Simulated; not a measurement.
Trial structures of Al3BAs4: starts and ends

The calculation used DFT PBE, scalar-relativistic, plane waves, PAW. All cells share a 420 eV cutoff and Γ-centred k meshes spaced at most about 0.3 Å⁻¹ (2π included). No spin polarisation in the final relaxations.

Each guess was relaxed in cell and atoms at zero pressure, within the symmetry of its start. Temperature and zero-point effects are left out. Coordination counts As atoms around Al and B (those within 1.25 times the shortest such distance or 1.15 times the sum of covalent radii; a plus sign parts nearer from farther groups). For orderings, «n of Z unlike» gives the unlike atoms among the Z nearest shared sites at the start, averaged over those sites.

| guess | made from | start group | V start (Å³/atom) | end group | V end (Å³/atom) | coordination at the end | gap on mesh (eV) | E over the lowest end (meV/atom) |
| --- | --- | --- | --- | --- | --- | --- | --- | --- |
| 1 | Al/B on wurtzite sites, 3.0 of 12 unlike | P3m1 | 18.8 | ? | ? | ? | ? | ? |
| 2 | Al/B on zinc blende sites, 4.0 of 12 unlike | P-4m2 | 18.8 | P-4m2 | 21.0 | Al 4, B 4 | 0.89 | 16 |
| 3 | Al/B on zinc blende sites, 5.0 of 12 unlike | Amm2 | 18.8 | Amm2 | 21.0 | Al 4, B 4 | 0.40 | 23 |
| 4 | Al/B on zinc blende sites, 6.0 of 12 unlike | P-43m | 18.8 | P-43m | 20.9 | Al 4, B 4 | 0.54 | 0 |

Guess 1 as it starts:

```cif
data_structure
_symmetry_space_group_name_H-M 'P3m1'
_symmetry_Int_Tables_number 156
_cell_length_a 3.7495
_cell_length_b 3.7495
_cell_length_c 12.3245
_cell_angle_alpha 90.000
_cell_angle_beta 90.000
_cell_angle_gamma 120.000
_cell_volume 150.06
loop_
_atom_site_label
_atom_site_type_symbol
_atom_site_symmetry_multiplicity
_atom_site_Wyckoff_symbol
_atom_site_fract_x
_atom_site_fract_y
_atom_site_fract_z
_atom_site_occupancy
Al1 Al 1 c 0.66667 0.33333 0.00034 1
Al2 Al 1 c 0.66667 0.33333 0.50034 1
Al3 Al 1 a 0.00000 0.00000 0.75034 1
B1 B 1 a 0.00000 0.00000 0.25034 1
As1 As 1 c 0.66667 0.33333 0.18766 1
As2 As 1 c 0.66667 0.33333 0.68766 1
As3 As 1 a 0.00000 0.00000 0.43766 1
As4 As 1 a 0.00000 0.00000 0.93766 1
```

Question: Predict the end of this guess and its energy over the lowest end.

Answer: It ends in Al and B ordered on wurtzite sites, space group P3m1 (No. 156), with a = 3.882 Å, c = 12.962 Å, 21.1 Å³/atom and a gap of 0.15 eV. It lies 40 meV/atom over the lowest end, above guess 3 and so the highest of the set. Counting As atoms around Al and B, this end has Al 4, B 1+3 and the lowest (guess 4) has Al 4, B 4.

```yaml
crystal:
  lattice:
    - [3.88188, 0.00000, 0.00000]
    - [-1.94094, 3.36181, 0.00000]
    - [0.00000, 0.00000, 12.96248]
  atoms:
    - { symbol: Al, position: [0.33333, 0.66667, 0.01173] }
    - { symbol: Al, position: [0.33333, 0.66667, 0.48968] }
    - { symbol: Al, position: [0.66667, 0.33333, 0.75063] }
    - { symbol: B, position: [0.66667, 0.33333, 0.25599] }
    - { symbol: As, position: [0.33333, 0.66667, 0.20463] }
    - { symbol: As, position: [0.33333, 0.66667, 0.67991] }
    - { symbol: As, position: [0.66667, 0.33333, 0.41840] }
    - { symbol: As, position: [0.66667, 0.33333, 0.94103] }
```

The zero of energy is the elements' standard structures at the same level; no fitted shifts are applied.

Question: Is the lowest end bound against the elements?

Answer: Yes: its formation energy is −0.239 eV/atom. Whether it is stable depends on the other phases of the system, which aren't compared here.

Kohn–Sham gaps at this level usually fall short of measured ones. The reference form of As is held partly by dispersion forces, which this level lacks. With atoms moved at random, P-4m2 came back. Other cells relaxed within their symmetry can be saddle points. A lower structure may well exist outside this small set. Some types were kept out of the candidates beforehand, so the set may lack a known form.

Timing: 4 of the runs behind this (PBE cell relaxation; inputs of 8 atoms) needed 59 s to 4.6 min of wall time each, on one thread of Arm Neoverse V2. Launch command: `dft run input.yaml --threads 1 --pin off --max-ram 2560MiB --backend cpu --events-out ev --progress --plain --runs-dir out`. The hosts were shared, so the times are rough. The program was a development build.
